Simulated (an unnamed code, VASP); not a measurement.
# In5GaAsP5: VASP beside the unnamed code, part 2 of 2

Aim: how closely do two programs agree when they are given the same cell, functional and k mesh? The cell is taken from a series of runs on this material, whose earlier steps may have relaxed, scaled, displaced or heated it; both programs get it as it stands.

VASP 6.6.1 and the unnamed code.

So far. Step 3 (VASP: single point, PBEsol, pair 1): The run ends at a pressure of -0.04 GPa, with forces up to 0.022 eV/Å.

### Step 5. VASP: single point, PBEsol, pair 2

Level of this step: PBEsol; plane waves and PAW (In_d, P, Ga_d, As) (VASP).

With cell and atoms fixed, the geometry can't cause a difference; cores, projectors, grids and the points listed under the comparison can.

The input, INCAR:

```
SYSTEM = In2GaAsP2
PREC = Accurate
ENCUT = 400
EDIFF = 1E-06
NELM = 120
ISMEAR = 0
SIGMA = 0.01
LREAL = .FALSE.
ALGO = Normal
GGA = PS
NBANDS = 66
LORBIT = 11
LWAVE = .FALSE.
LCHARG = .FALSE.
ISIF = 2
LASPH = .TRUE.
GGA_COMPAT = .FALSE.
EFERMI = MIDGAP
KPAR = 2
```

The input, POSCAR:

```
In2GaAsP2
1.0
    4.1050956851      0.0000000000      0.0000000000
    0.0000000000      4.0979990123      0.0000000000
    0.0000000000      0.0000000000     17.4471179195
In P Ga As
4 4 2 2
Direct
    0.0000000000      0.0000000000      0.0432998252
    0.5000000000      0.5000000000      0.2142429710
    0.0000000000      0.0000000000      0.3850873542
    0.5000000000      0.5000000000      0.5558772797
    0.5000000000      0.0000000000      0.1285604049
    0.0000000000      0.5000000000      0.2995325205
    0.5000000000      0.0000000000      0.4703928328
    0.0000000000      0.5000000000      0.6418374433
    0.0000000000      0.0000000000      0.7146634203
    0.5000000000      0.5000000000      0.8728798871
    0.5000000000      0.0000000000      0.7936238232
    0.0000000000      0.5000000000      0.9511377080
```

The input, KPOINTS:

```
Automatic mesh
0
Gamma
6 6 2
0 0 0
```

The projector-augmented-wave data sets are In_d, P, Ga_d and As (PBE family, release 64).

The run is started by

```console
$ mpirun -np 2 vasp_std
```

Numbers of over 12 decimals in the logs are rounded to 6 here.

The program printed:

```text
[banner, memory and clock lines left out]
running    2 mpi-ranks, on    1 nodes
[...]
[... a notice as in an earlier step ...]

 LDA part: xc-table for (Slater+PW92), standard interpolation
 POSCAR, INCAR and KPOINTS ok, starting setup
[...]
entering main loop
       N       E                     dE             d eps       ncg     rms          rms(c)
DAV:   1     0.102675834215E+04    0.10268E+04   -0.40290E+04  4336   0.174E+03
DAV:   2     0.125419868405E+03   -0.90134E+03   -0.87362E+03  4336   0.499E+02
DAV:   3    -0.439105927267E+02   -0.16933E+03   -0.16290E+03  4926   0.208E+02
DAV:   4    -0.561593665761E+02   -0.12249E+02   -0.12112E+02  5246   0.546E+01
[...]
DAV:  12    -0.547015407603E+02    0.16388E-04   -0.16224E-04  6338   0.504E-02    0.641E-02
DAV:  13    -0.547015492259E+02   -0.84657E-05   -0.28138E-05  5044   0.264E-02    0.682E-03
DAV:  14    -0.547015501529E+02   -0.92702E-06   -0.18435E-06  3998   0.880E-03
   1 F= -.54701550E+02 E0= -.54701550E+02  d E =-.342099-148
```

From OUTCAR (step 5):

```text
  Total       -0.0245697     -0.1242073     -0.0791480      0.0000000      0.0000000      0.0000000
  in kB       -0.1341193     -0.6780146     -0.4320475      0.0000000      0.0000000      0.0000000
  external PRESSURE =      -0.4147271 kB  Pullay stress =       0.0000000 kB

 POSITION                                       TOTAL-FORCE (eV/Angst)
 -----------------------------------------------------------------------------------
      0.00000      0.00000      0.75546         0.000000      0.000000      0.008445
      2.05255      2.04900      3.73792         0.000000      0.000000     -0.003232
      0.00000      0.00000      6.71866         0.000000      0.000000      0.000292
      2.05255      2.04900      9.69846         0.000000      0.000000     -0.004299
      2.05255      0.00000      2.24301         0.000000      0.000000      0.006968
      0.00000      2.04900      5.22598         0.000000      0.000000      0.002577
      2.05255      0.00000      8.20700         0.000000      0.000000      0.000302
      0.00000      2.04900     11.19821         0.000000      0.000000      0.013172
      0.00000      0.00000     12.46882         0.000000      0.000000     -0.020806
      2.05255      2.04900     15.22924         0.000000      0.000000     -0.011492
      2.05255      0.00000     13.84645         0.000000      0.000000      0.004403
      0.00000      2.04900     16.59461         0.000000      0.000000      0.003670
 -----------------------------------------------------------------------------------
    total drift:                                0.000000      0.000000      0.003374

  FREE ENERGIE OF THE ION-ELECTRON SYSTEM (eV)
  ---------------------------------------------------
  free  energy   TOTEN  =       -54.7015501529 eV

  energy  without entropy=      -54.7015501529  energy(sigma->0) =      -54.70155015

[... 1 part as in an earlier step ...]

[... 2 further parts left out ...]
[key lines of the parts left out:]
E-fermi :   4.9224
```

The run ends at a pressure of -0.04 GPa, with forces up to 0.021 eV/Å.

### Step 6. The unnamed code: single point, PBEsol, pair 2

The same cell, functional and mesh now go to the unnamed code, which takes its cutoff from its data sets.

The cell is taken from a series of runs on this material, whose earlier steps may have relaxed, scaled, displaced or heated it; both programs get it as it stands.

The input, input.yaml:

```yaml
crystal:
  lattice:
    - [4.1050956851, 0.0, 0.0]
    - [0.0, 4.0979990123, 0.0]
    - [0.0, 0.0, 17.4471179195]
  atoms:
    - { symbol: In, position: [0.0, 0.0, 0.0432998252] }
    - { symbol: P, position: [0.5, 0.0, 0.1285604049] }
    - { symbol: In, position: [0.5, 0.5, 0.214242971] }
    - { symbol: P, position: [0.0, 0.5, 0.2995325205] }
    - { symbol: In, position: [0.0, 0.0, 0.3850873542] }
    - { symbol: P, position: [0.5, 0.0, 0.4703928328] }
    - { symbol: In, position: [0.5, 0.5, 0.5558772797] }
    - { symbol: P, position: [0.0, 0.5, 0.6418374433] }
    - { symbol: Ga, position: [0.0, 0.0, 0.7146634203] }
    - { symbol: As, position: [0.5, 0.0, 0.7936238232] }
    - { symbol: Ga, position: [0.5, 0.5, 0.8728798871] }
    - { symbol: As, position: [0.0, 0.5, 0.951137708] }
kpoints:
  mp_grid: { grid: [6, 6, 2] }
hamiltonian:
  xc: pbesol
  pseudopotentials: { kind: paw, paw: { folder: soft_1 }, xc_functional: pbe }
scf:
  occupations: { method: fixed }
  n_extra_bands: 8
output:
  eigenvalues: true
  band_densities: [{ e_range: [-0.08, 0] }, { e_range: [0.31, 0.44] }]
  volumetric_format: npy
```

The run is started by

```console
$ dft run input.yaml --threads 3 --pin off --max-ram 92160MiB --backend cuda --events-out ev --progress --plain --runs-dir out --devices 1 --max-vram 13GiB
```

The program printed:

```text
[...]
GPUs: using 1 of 1 available (devices: 1).
[...]
GPU FFT provider: cuFFT
GPU libraries: cuBLAS 13.8.2, cuFFT 12.4.0, cuSOLVER 12.3.4
Crystal: 12 atoms, lattice volume = 293.507 Å³
Basis set: ecut = 420 eV, 5739 PW (Γ)
Bands: 72, of which v1, the nominal top of the filled ones, is band 64 counted from 1 (63 counted from 0)
Symmetry: 4 space group operations
[...]
k-points: 32 of 72
[...]
k-point 2: bands = [... 60 lower, 6.3432, 6.4005, 6.6200, 7.0235, 8.7905, 8.9234, 9.1417, 9.3517, ... 4 higher]
  k-point 31: bands = [... 60 lower, 4.5254, 4.5698, 4.5730, 4.5754, 9.0287, 9.0883, 9.1867, 9.2277, ... 4 higher]
--- Band densities, each state counted as filled ---
  window                                       electrons  max residual (eV)  cut levels
  e_range: [-0.08, 0]                           0.027778             3.0e-5           0
  e_range: [0.31, 0.44]                         0.027778             8.8e-7           0
[key lines of the parts left out:]
SCF converged after 11 iterations
Free energy (F): -42177.344059 eV
Fermi energy:    7.225462 eV
```

Wall time 19 s (1 × NVIDIA H100 80GB HBM3 (shared by up to 6 runs) with 3 threads of AMD EPYC 7R13 (Zen 3), shared host); peak memory 1.2 GiB.

### Step 7. Differences

What differs besides the data sets and the points named for the pairs above, as far as they apply: the data sets hold 128 valence electrons in the unnamed code (on its PAW soft_1 files) and 108 in VASP. Total energies have different zeros and are not compared.

Both answers:

| quantity | unnamed code | VASP | difference |
| --- | --- | --- | --- |
| gap on the k mesh (eV) | 0.363 | 0.365 | -0.002 |

A gap on the mesh is an upper bound, since the band edges may lie between its points.

### Step 8. VASP: single point, PBEsol, pair 3

A single point takes one fixed geometry, so differences don't come from the geometry; what else differs is listed under the comparison.

INCAR: that of step 5 with these lines changed.

```diff
@@ -1,2 +1,2 @@
-SYSTEM = In2GaAsP2
+SYSTEM = InGa2As2P
 PREC = Accurate
```

The input, POSCAR:

```
InGa2As2P
1.0
    4.0538311989      0.0000000000      0.0000000000
    0.0000000000      4.0469425135      0.0000000000
    0.0000000000      0.0000000000     17.2224778449
In P Ga As
2 2 4 4
Direct
    0.0000000000      0.0000000000      0.0484325628
    0.5000000000      0.5000000000      0.2238114049
    0.5000000000      0.0000000000      0.1359450208
    0.0000000000      0.5000000000      0.3121398868
    0.0000000000      0.0000000000      0.3867918789
    0.5000000000      0.5000000000      0.5489188677
    0.0000000000      0.0000000000      0.7112555819
    0.5000000000      0.5000000000      0.8737366578
    0.5000000000      0.0000000000      0.4678000938
    0.0000000000      0.5000000000      0.6299707883
    0.5000000000      0.0000000000      0.7923020257
    0.0000000000      0.5000000000      0.9539022846
```

KPOINTS is that of step 5.

The run is started by

```console
$ mpirun -np 2 vasp_std
```

The program printed:

```text
[... set-up lines as in an earlier step ...]
 entering main loop
       N       E                     dE             d eps       ncg     rms          rms(c)
DAV:   1     0.100121899504E+04    0.10012E+04   -0.40569E+04  4434   0.187E+03
DAV:   2     0.130614768194E+03   -0.87060E+03   -0.84106E+03  4480   0.542E+02
DAV:   3    -0.420908772782E+02   -0.17271E+03   -0.16603E+03  4870   0.201E+02
DAV:   4    -0.555646972986E+02   -0.13474E+02   -0.13279E+02  5218   0.545E+01
[...]
DAV:  13    -0.545683160423E+02    0.17397E-05   -0.14434E-04  5632   0.188E-01    0.177E-02
DAV:  14    -0.545683201774E+02   -0.41351E-05   -0.47993E-05  5906   0.493E-02    0.475E-03
DAV:  15    -0.545683205525E+02   -0.37510E-06   -0.39685E-06  4154   0.238E-02
   1 F= -.54568321E+02 E0= -.54568321E+02  d E =-.190770-115
```

From OUTCAR (step 8):

```text
  Total       -0.0912737     -0.2071764     -0.1692157      0.0000000      0.0000000      0.0000000
  in kB       -0.5175685     -1.1747961     -0.9595397      0.0000000      0.0000000      0.0000000
  external PRESSURE =      -0.8839681 kB  Pullay stress =       0.0000000 kB

 POSITION                                       TOTAL-FORCE (eV/Angst)
 -----------------------------------------------------------------------------------
      0.00000      0.00000      0.83413         0.000000      0.000000      0.009907
      2.02692      2.02347      3.85459         0.000000      0.000000     -0.004554
      2.02692      0.00000      2.34131         0.000000      0.000000      0.007773
      0.00000      2.02347      5.37582         0.000000      0.000000      0.009221
      0.00000      0.00000      6.66151         0.000000      0.000000     -0.021553
      2.02692      2.02347      9.45374         0.000000      0.000000     -0.005627
      0.00000      0.00000     12.24958         0.000000      0.000000     -0.004711
      2.02692      2.02347     15.04791         0.000000      0.000000     -0.011103
      2.02692      0.00000      8.05668         0.000000      0.000000      0.005434
      0.00000      2.02347     10.84966         0.000000      0.000000      0.006135
      2.02692      0.00000     13.64540         0.000000      0.000000      0.004543
      0.00000      2.02347     16.42856         0.000000      0.000000      0.004534
 -----------------------------------------------------------------------------------
    total drift:                                0.000000      0.000000      0.000891

  FREE ENERGIE OF THE ION-ELECTRON SYSTEM (eV)
  ---------------------------------------------------
  free  energy   TOTEN  =       -54.5683205525 eV

  energy  without entropy=      -54.5683205525  energy(sigma->0) =      -54.56832055

[... 1 part as in an earlier step ...]

[... 2 further parts left out ...]
[key lines of the parts left out:]
E-fermi :   4.5009
```

The run ends at a pressure of -0.09 GPa, with forces up to 0.022 eV/Å.

### Step 9. The unnamed code: single point, PBEsol, pair 3

The same cell, functional and mesh now go to the unnamed code, which takes its cutoff from its data sets.

The cell is taken from a series of runs on this material, whose earlier steps may have relaxed, scaled, displaced or heated it; both programs get it as it stands.

The input, input.yaml:

```yaml
crystal:
  lattice:
    - [4.0538311989, 0.0, 0.0]
    - [0.0, 4.0469425135, 0.0]
    - [0.0, 0.0, 17.2224778449]
  atoms:
    - { symbol: In, position: [0.0, 0.0, 0.0484325628] }
    - { symbol: P, position: [0.5, 0.0, 0.1359450208] }
    - { symbol: In, position: [0.5, 0.5, 0.2238114049] }
    - { symbol: P, position: [0.0, 0.5, 0.3121398868] }
    - { symbol: Ga, position: [0.0, 0.0, 0.3867918789] }
    - { symbol: As, position: [0.5, 0.0, 0.4678000938] }
    - { symbol: Ga, position: [0.5, 0.5, 0.5489188677] }
    - { symbol: As, position: [0.0, 0.5, 0.6299707883] }
    - { symbol: Ga, position: [0.0, 0.0, 0.7112555819] }
    - { symbol: As, position: [0.5, 0.0, 0.7923020257] }
    - { symbol: Ga, position: [0.5, 0.5, 0.8737366578] }
    - { symbol: As, position: [0.0, 0.5, 0.9539022846] }
kpoints:
  mp_grid: { grid: [6, 6, 2] }
hamiltonian:
  xc: pbesol
  pseudopotentials: { kind: paw, paw: { folder: soft_1 }, xc_functional: pbe }
scf:
  occupations: { method: fixed }
  n_extra_bands: 8
output:
  eigenvalues: true
  band_densities: [{ e_range: [-0.08, 0] }, { e_range: [0.27, 0.4] }]
  volumetric_format: npy
```

The run is started by

```console
$ dft run input.yaml --threads 3 --pin off --max-ram 92160MiB --backend cuda --events-out ev --progress --plain --runs-dir out --devices 1 --max-vram 13GiB
```

The program printed:

```text
[...]
GPUs: using 1 of 1 available (devices: 1).
[...]
GPU FFT provider: cuFFT
GPU libraries: cuBLAS 13.8.2, cuFFT 12.4.0, cuSOLVER 12.3.4
Crystal: 12 atoms, lattice volume = 282.545 Å³
Basis set: ecut = 420 eV, 5545 PW (Γ)
Bands: 82, of which v1, the nominal top of the filled ones, is band 74 counted from 1 (73 counted from 0)
Symmetry: 4 space group operations
[...]
k-points: 32 of 72
[...]
k-point 2: bands = [... 70 lower, 6.5921, 6.6348, 6.8938, 7.3310, 9.1020, 9.1738, 9.4338, 9.5117, ... 4 higher]
  k-point 31: bands = [... 70 lower, 4.7083, 4.7404, 4.7487, 4.7544, 9.2509, 9.3179, 9.4509, 9.5062, ... 4 higher]
--- Band densities, each state counted as filled ---
  window                                       electrons  max residual (eV)  cut levels
  e_range: [-0.08, 0]                           0.027778             4.5e-6           0
  e_range: [0.27, 0.4]                          0.027778             3.2e-7           0
[key lines of the parts left out:]
SCF converged after 11 iterations
Free energy (F): -46759.226996 eV
Fermi energy:    7.543733 eV
```

Wall time 17 s (1 × NVIDIA H100 80GB HBM3 (shared by up to 6 runs) with 3 threads of AMD EPYC 7R13 (Zen 3), shared host); peak memory 1.2 GiB.

### Step 10. Side by side

What differs besides the data sets and the points named for the pairs above, as far as they apply: the data sets hold 148 valence electrons in the unnamed code (on its PAW soft_1 files) and 108 in VASP. Total energies have different zeros and are not compared.

The two programs side by side:

| quantity | unnamed code | VASP | difference |
| --- | --- | --- | --- |
| gap on the k mesh (eV) | 0.316 | 0.321 | -0.005 |

A gap on the mesh is an upper bound, since the band edges may lie between its points.

### Step 11. Summary of results

| Property | Result |
| --- | --- |
| difference in gap on the k mesh (single point, PBEsol, pair 1) | -0.0012 eV |
| difference in gap on the k mesh (single point, PBEsol, pair 2) | -0.0021 eV |
| difference in gap on the k mesh (single point, PBEsol, pair 3) | -0.0053 eV |

The difference in gap on the k mesh is -0.0053 eV (single point, PBEsol, pair 3), within the 0.08 eV picked in this series as the mark of a large difference. The data sets hold unlike numbers of valence electrons (118 in the unnamed code and 108 in VASP, 128 in the unnamed code and 108 in VASP and 148 in the unnamed code and 108 in VASP), so part of the differences may come from the potentials. 2 further pairs of this series are not shown here. Such differences can come from data sets, numerical settings and the points named under the comparisons, not from the functional's error against experiment.

[Lines on the potential files, build, host, timing and source positions are cut from VASP's logs without a mark.]

[Logs are printed without paths, hosts, clocks, repeated set-up lines and the standing remarks that a program may print on its own settings, such as how far it seeks lower states.]

[Hosts, paths, dates, database ids (printed as entryN), source tags and the programs' standing remarks are cut or masked in the printed files.]

[VASP runs that did not converge can be left out without a line of their own.]
